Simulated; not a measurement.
## LaIn2Ag3: reading a single point

```xyz
6
Lattice="5.9406 -0.0139 -0.0338 -2.9823 5.2267 -0.0788 -0.0236 -0.0773 4.2634" Properties=species:S:1:pos:R:3 pbc="T T T"
Ag    0.1170    5.1281    1.9849
Ag    1.4044    2.0724    2.5836
Ag   -1.3858    2.4027    2.1360
La    2.6503    4.9866    3.9547
In    0.1058    3.3719    0.0206
In    2.9724    1.5909    4.1348
```

Method: PBE, no spin polarisation; PAW, plane waves to 420 eV, 4×4×4 (shifted by 0, 0.5, 0 steps) mesh, fermi-dirac occupations (width 0.1 eV), atoms fixed.

Where is the largest force?

The largest is on Ag2: 6.34 eV/Å, components (-2.82, 0.67, -5.64). It makes 160° with the line to a nearest neighbour, In6 at 2.26 Å, pointing away from it.

What do density and ELF say about some of the short contacts?

Ag–In at 2.26 Å: least valence density 0.70 e/Å³ and ELF 0.23 there. Ag–Ag at 2.80 Å: least valence density 0.27 e/Å³ and ELF 0.20 there. La–In at 3.09 Å: least valence density 0.20 e/Å³ and ELF 0.18 there. These are pseudo-fields; inside the PAW spheres they differ from the all-electron ones.

Is there a gap?

It is a metal, with about 3.4 states/eV a cell as the mean within 0.25 eV of the Fermi level, mostly La d (46 %) and In p (28 %).

Is the cell too large or too small?

The pressure is 14.2 GPa (compression positive), so with the atoms held at these fractions the cell would first expand; the forces are large, so a full relaxation may end otherwise. The principal stresses 7.8, 13.9, 21.0 GPa differ, so its shape would change too.

Origin: a cell with some sites substituted, so it need not be a known compound. Caveats: the k mesh is coarse if the cell is a metal; atoms or cell far from equilibrium; f levels without a U or exact exchange are poorly placed.

Cost: the run behind this (6 atoms in its input) took 32 s (wall time) on 2 threads (processor not recorded). The program was a development build.
